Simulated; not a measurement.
Method: PBEsol, scalar-relativistic; no spin polarisation; PAW, 600 eV, Γ-centred 10×10×10 mesh, 0.05 eV Gaussian smearing. The datasets are the program's generated set soft_2.

A crystal of composition XN, relaxed at this level of theory, gives this pattern between 10° and 80°.

Cu Kα1 powder pattern (kinematic, no thermal factors).
```json
{"2θ (°)": "26.72", "relative intensity": "35"}
{"2θ (°)": "28.17", "relative intensity": "100"}
{"2θ (°)": "39.21", "relative intensity": "97"}
{"2θ (°)": "49.86", "relative intensity": "26"}
{"2θ (°)": "55.05", "relative intensity": "6"}
{"2θ (°)": "57.46", "relative intensity": "28"}
{"2θ (°)": "58.25", "relative intensity": "14"}
{"2θ (°)": "62.97", "relative intensity": "23"}
{"2θ (°)": "65.20", "relative intensity": "23"}
{"2θ (°)": "77.43", "relative intensity": "15"}
```

Q: Which lattice and cell does the pattern come from?

A: Hexagonal, space group P-6m2 (No. 187), a = 3.655 Å, b = 3.655 Å, c = 3.334 Å, α = 90.00°, β = 90.00°, γ = 120.00°. The line positions fix the lattice at most, not the space group, and lines under 1 % of the strongest aren't listed; this is the group of the computed cell.

A compound XN has these computed properties.

- Band gap: zero (metallic)
- Density of states at the Fermi level: 0.08 states/(eV·atom) (so small a value isn't resolved on this mesh)
- f electrons (orthogonalised atomic orbitals): X 0.66
- Formation energy from the elements (0 K, uncorrected): -0.94 eV/atom
- Bulk modulus (Birch–Murnaghan): 105 GPa
- Pressure derivative B0′: 4.1

Sites: X on 1a, N on 1f.

Q: Which element is X?
A. Ra
B. Pa
C. Ac
D. Th

A: C. X is Ac, so the compound is AcN.

The start was a prototype's sites filled with these elements, not a measured cell.

No spin–orbit coupling, a notable omission for heavy elements.

Wall time of the runs with 2 atoms in the input, where recorded: PBEsol fixed-volume relaxation (4 runs), 10 to 12 s each; PBEsol single point, 12 s. They ran on 4 threads of Arm Neoverse V2. Launch command: `dft run input.yaml --threads 4 --pin off --max-ram 4096MiB --backend cpu --events-out ev --progress --plain --runs-dir out`. Each time covers all that its run computed. The hosts were shared with other jobs. The program was a development build.
